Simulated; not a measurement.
Suppose Al3Ru2 takes space group P6/mmm (No. 191), with Al on 2e and 1a; Ru on 2d.

Theory: DFT PBE, scalar-relativistic, plane waves, PAW. Cutoff 420 eV, Γ-centred mesh, Gaussian smearing, no spin polarisation.

Energies over the elements count from the elements' standard structures at the same level, with no fitted energy shifts.

Question: Give the relaxed lattice parameters and positions.

Answer:

Space group P6/mmm (No. 191). a = 4.137 Å, b = 4.137 Å, c = 7.970 Å, α = 90.00°, β = 90.00°, γ = 120.00°
```csv
atom,site,symmetry,x,y,z
Al,2e,6mm,0.0000,0.0000,0.6743
Al,1a,6/mmm,0.0000,0.0000,0.0000
Ru,2d,-6m2,0.3333,0.6667,0.5000
```

Al on a site of symmetry 6mm is surrounded by 1 Al at 2.60 Å, 6 Ru at 2.76 Å and 1 Al at 2.78 Å; Al on a site of symmetry 6/mmm is surrounded by 2 Al at 2.60 Å; around Ru lie 3 Ru at 2.39 Å and 6 Al at 2.76 Å. Another local minimum with the same sites may exist.

Question: Where does its energy lie, and is it a metal?

Answer: The formation energy is +0.48 eV/atom and the gap on the 12×12×6 mesh of the 5-atom cell is 0 eV (a metal). The separate elements lie lower, so it is unstable against them.

The last run used Gaussian smearing of 0.10 eV. The cell is a metal run without spin; a magnetic state may lie lower. A structure relaxed within its symmetry needn't be a true minimum. Another cell of Al3Ru2 relaxed alike, in P6_3/m, lies 0.52 eV/atom lower, so this cell isn't the stable form at this level.

Wall-clock times, where recorded: PBE single point (2 runs, 5 atoms), 6.3 to 27 s each; PBE cell relaxation (3 runs, 5 to 10 atoms), 70 s to 3.1 min each. They ran on one thread of Intel Xeon at 2.5 GHz (Skylake/Cascade Lake). Launch command: `dft run input.yaml --threads 1 --pin off --max-ram 2560MiB --backend cpu --events-out ev --progress --plain --runs-dir out`. Each time covers all that its run computed. The hosts were shared with other jobs. The program was a development build.
